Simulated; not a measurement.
ZrGeS in the PbFCl-type structure

Level of theory: DFT, PBE, scalar-relativistic, no spin polarisation; plane waves to 420 eV with PAW datasets, 8×8×4 k-mesh, Gaussian smearing of 0.05 eV; PAW files: the program's generated set soft_2.

```
Zr Ge S
1.0
     3.64884    0.00000    0.00000
     0.00000    3.64884    0.00000
     0.00000    0.00000    8.08877
Zr Ge S
2 2 2
Direct
  0.50000 0.00000 0.27586
  0.00000 0.50000 0.72414
  0.00000 0.00000 0.00000
  0.50000 0.50000 0.00000
  0.50000 0.00000 0.62115
  0.00000 0.50000 0.37885
```

The start was a prototype's sites filled with these elements; the Crystallography Open Database holds the compound in this structure.

The run above is the reference. The same cell was run again with other input settings; several of them aren't fit for production, so the rows show the settings' effect and aren't properties of the material.

| keys changed | outcome | ΔE (meV/atom) | P (GPa) | gap on the mesh (eV) | cell moment (μB) | largest force component (eV/Å) | SCF iterations | rough core-seconds | new warnings |
| --- | --- | --- | --- | --- | --- | --- | --- | --- | --- |
| none (reference) | converged | 0.0 | 0.0 | metal | – | 0.000 | – | – | – |
| hamiltonian.xc: "pbe" → "revpbe"; crystal.symmetry: {"detect": false} | converged | – | 1.8 | metal | – | 0.009 | 6 | 50 | – |
| hamiltonian.xc: "pbe" → "r2scan" | converged | – | -1.0 | metal | – | 0.125 | 7 | 30 | cutoff below recommended |
| scf.occupations.method: "gaussian" → "tetrahedron_uncorrected"; scf.occupations.width: 0.05 → null | converged | 2.0 | 0.0 | metal | – | 0.045 | 7 | 15 | band table not solved further |
| scf.mixing.preconditioner: "kerker"; scf.n_extra_bands: 2; accuracy: "medium" | converged | 0.0 | 0.0 | metal | – | 0.000 | 7 | 12 | – |
| basis.ecutrho_ratio: 4 → 8 | converged | 0.0 | 0.0 | metal | – | 0.000 | 6 | 11 | – |

These changes also left energy (to 0.1 meV/atom), pressure, gap, moment and forces as in the reference: scf.mixing.algorithm: "broyden"; scf.mixing.beta: 0.1; scf.mixing.ndim: 16; scf.mixing.preconditioner: "resta" | scf.mixing.algorithm: "msr1"; scf.mixing.beta: 0.3; scf.mixing.ndim: 2; scf.lower_state_search: "off".

ΔE is the energy with the smearing extrapolated to zero. It is left out where the change alters the Hamiltonian or the spin treatment. The varied runs start from atomic densities (corrected by the program's trained start where that serves), with the default search for lower states unless a row changes it.

**Question.** What happens with these changes: kpoints.mp_grid.grid: [8, 8, 4] → [12, 12, 6]; scf.lower_state_search: "off"?

**Answer.** outcome converged, ΔE (meV/atom) 0.4, P (GPa) 0.0, gap on the mesh (eV) metal, largest force component (eV/Å) 0.039, SCF iterations 7, rough core-seconds 29.

1 further run (cut off, refused for memory, with changed atoms or starts, or in doubt) is left out.

Hardware for the timed runs behind this: 4 threads of Arm Neoverse V1. The hosts were shared, and the program was a development build.
